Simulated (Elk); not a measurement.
A metal with nuclear charge 79.31 (Au–Hg)

Fractional nuclear charges stand for the mean of neighbouring elements (the virtual-crystal approximation); no such atom exists.

Elk 11.2.3 (with local patches), all-electron APW+lo, PBE, scalar-relativistic bands, R·Kmax = 7.5, lmax = 8, energies extrapolated to zero smearing, Fermi–Dirac smearing of 0.054 eV, spheres of 2.60 bohr, meshes bcc 16×16×16, fcc 15×15×15, hcp 14×14×8; all structures at 20.26 Å³/atom, hcp at c/a = 1.62. For eight real non-magnetic metals such differences agreed with a second LAPW code within 2 meV/atom on the same meshes, but the meshes themselves leave up to 10 meV/atom. N(EF) comes from the interpolated density of states. The volume was set, not relaxed.

(1) Which structure is lowest at this volume?

Answers

(1) fcc, 0 meV/atom below hcp, too close to call on these meshes:

```json
{"structure": "bcc", "E − E(bcc, no spin) (meV/atom)": "0.0", "N(EF), interpolated DOS (states/eV/atom)": "0.32"}
{"structure": "fcc", "E − E(bcc, no spin) (meV/atom)": "-19.4", "N(EF), interpolated DOS (states/eV/atom)": "0.32"}
{"structure": "hcp", "E − E(bcc, no spin) (meV/atom)": "-18.9", "N(EF), interpolated DOS (states/eV/atom)": "0.30"}
```

Timing: 3 timed runs behind this needed 18 to 41 s of wall time each, on one thread of Arm Neoverse V1. Launch command: `OMP_NUM_THREADS=1 elk`. The hosts were shared with other jobs, which can slow a run.
